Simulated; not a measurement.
# Ta2H: the cost of one run

Program: an electronic-structure code. Level of theory: DFT PBE, scalar-relativistic, plane waves, PAW. These are calculated values, not measurements.

## Step 1: Starting point

The structure is tetragonal, space group P4/mmm (No. 123). The conventional cell has a = 2.761 Å, b = 2.761 Å, c = 5.515 Å, α = 90.00°, β = 90.00°, γ = 90.00°. Ta (site symmetry 4mm) has 4 H at 2.39 Å and 6 Ta at 2.75 to 2.77 Å as nearest neighbours. Around H (site symmetry 4/mmm) lie 8 Ta at 2.39 Å.

Coordinates:

```cif
data_structure
_symmetry_space_group_name_H-M 'P 1'
_symmetry_Int_Tables_number 1
_cell_length_a 2.7608
_cell_length_b 2.7608
_cell_length_c 5.5153
_cell_angle_alpha 90.000
_cell_angle_beta 90.000
_cell_angle_gamma 90.000
_cell_volume 42.04
loop_
_atom_site_label
_atom_site_type_symbol
_atom_site_fract_x
_atom_site_fract_y
_atom_site_fract_z
_atom_site_occupancy
Ta1 Ta 0.50000 0.50000 0.25076 1
Ta2 Ta 0.50000 0.50000 0.74924 1
H1 H 0.00000 0.00000 0.00000 1
```

It is the end of an earlier relaxation with the same method, from a database cell with other species swapped in; it is a trial structure. At a tolerance of 0.05 Å it has space group P4/mmm (No. 123); it has 14.01 Å³/atom, an uncorrected energy of +0.70 eV/atom over the elements.

## Step 2: Static run: bands, density of states and charges

File input.yaml:

```yaml
crystal:
  lattice:
    - [2.7608097085, 0.0, 0.0]
    - [0.0, 2.7608097085, 0.0]
    - [0.0, 0.0, 5.5153076883]
  atoms:
    - { symbol: Ta, position: [0.5, 0.5, 0.2507638902] }
    - { symbol: Ta, position: [0.5, 0.5, 0.7492361098] }
    - { symbol: H, position: [0.0, 0.0, 0.0] }
basis:
  ecutwfc: 420
kpoints:
  mp_grid: { grid: [16, 16, 8] }
  band_path:
    path:
      - [[0.0, 0.0, 0.0], [0.0, 0.5, 0.0], [0.5, 0.5, 0.0], [0.0, 0.0, 0.0], [0.0, 0.0, 0.5], [0.0, 0.5, 0.5], [0.5, 0.5, 0.5], [0.0, 0.0, 0.5]]
      - [[0.0, 0.5, 0.0], [0.0, 0.5, 0.5]]
      - [[0.5, 0.5, 0.0], [0.5, 0.5, 0.5]]
    npoints: 14
hamiltonian:
  xc: pbe
scf:
  occupations: { method: gaussian, width: 0.1 }
  n_extra_bands: 7
output:
  forces: true
  stress: true
  eigenvalues: true
  populations: true
  dos: { projected: true, de: 0.02, nscf_kmesh: { grid: [20, 20, 10] } }
  bader: true
  write_density: true
  write_potential: true
  elf: true
  volumetric_format: npy
```

The run is started by

```
$ dft run input.yaml --threads 1 --pin off --max-ram 2048MiB --backend cpu --events-out ev --progress --plain --runs-dir out
```

Q: Estimate wall time and peak memory on 1 thread of Arm Neoverse V1, shared host.

About 43 s, with a peak of 0.47 GiB.
